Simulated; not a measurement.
## Kick test of a cell of Sn₃Pb₂S₅

The cell was found from a structure generator's guess, not taken from experiment.

All numbers below come from DFT PBE, scalar-relativistic, plane waves, PAW. Cutoff 420 eV; k points 10×10×2 on the computed 10-atom cell (Γ-centred); Gaussian smearing, width 0.01 eV; no spin polarisation.

The cell below (10 atoms, space group Cm (No. 8)) is relaxed within its symmetry.

```xyz
10
Lattice="3.6557 -2.0888 0.0105 3.6557 2.0888 0.0105 -2.3813 0.0000 17.0552" Properties=species:S:1:pos:R:3 pbc="T T T"
Sn    0.0986    0.0000    0.0933
Sn    2.5501    0.0000    3.4418
Sn    0.1607    0.0000   10.2955
Pb    5.0704    0.0000    6.8781
Pb    2.6539    0.0000   13.7303
S     5.1732    0.0000    1.8160
S     0.3176    0.0000    5.1335
S     2.7654    0.0000    8.6781
S     5.2132    0.0000   12.0083
S     0.3487    0.0000   15.5321
```

For the test it was strained at random (σ = 1.5 % a component), the atoms were moved at random (σ = 0.05 Å), and all was relaxed again on a coarse 6×6×2 mesh (in the run’s order of axes) with 0.20 eV smearing, with no symmetry imposed.

These runs have no spin–orbit coupling, which can matter for Pb.

Question: What happens?

Answer: It returns, within 1 meV/atom of the unmoved cell on that mesh and with the same symmetry when read at 0.1 Å (P1 at 0.01 Å, so small strains and shifts remain). So it is stable against the distortions that fit this cell and that this random move excites. Modes that don't fit the cell aren't tested.

Wall times with 10 atoms in the input, where recorded: PBE single point, 16 s; PBE cell relaxation (2 runs), 2.9 to 9.2 min each. They ran on 4 threads of Intel Xeon at 2.5 GHz (Skylake/Cascade Lake). Launch command: `dft run input.yaml --threads 4 --pin off --max-ram 8192MiB --backend cpu --events-out ev --progress --plain --runs-dir out`. Each time covers all that its run computed. The hosts were shared, and the program was a development build.
